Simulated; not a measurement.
This input for ThRh₂Si₂ in the ThCr2Si2-type structure was spoiled on purpose:

```yaml
crystal:
  lattice:
    - [-2.0581452831, 2.0581452831, 5.082822336]
    - [2.0581452831, -2.0581452831, 5.082822336]
    - [2.0581452831, 2.0581452831, -5.082822336]
  atoms:
    - { symbol: th, position: [0.0, 0.0, 0.0] }
    - { symbol: Rh, position: [0.75, 0.25, 0.5] }
    - { symbol: Rh, position: [0.25, 0.75, 0.5] }
    - { symbol: Si, position: [0.3787164366, 0.3787164366, 0.0] }
    - { symbol: Si, position: [0.6212835634, 0.6212835634, 0.0] }
basis:
  ecutwfc: 420
  ecutrho_ratio: 4
kpoints:
  mp_grid: { grid: [10, 10, 10] }
hamiltonian:
  xc: pbe
scf:
  occupations: { method: gaussian, width: 0.05 }
  max_iter: 50
output:
  forces: true
  stress: true
```

Launched as:
```sh
dft run input.yaml --threads 4 --pin off --max-ram 8192MiB --backend cpu --events-out ev --progress --plain --runs-dir out
```

What is wrong with it?

An unknown element. Against the sound input: crystal.atoms[0].symbol: "Th" → "th" (the cap on iterations is only a precaution).

What the program printed:

```
Error: YAML parse error: error: line 7 column 17: `th` is not an element symbol (H … Og, case-exact)
```

The input was refused before any iteration. Cost: 0.02 s on 4 threads of Arm Neoverse V1, with other jobs on the host, peak memory 0.02 GiB. The run before the change (PBE, 420 eV, 10×10×10 mesh) gave:

```tsv
run	P (GPa)	gap on the mesh (eV)	cell moment (μB)	largest force component (eV/Å)
sound	0.0	metal	–	0.001
```

The start was a prototype's sites filled with these elements; the Crystallography Open Database holds the compound in this structure.
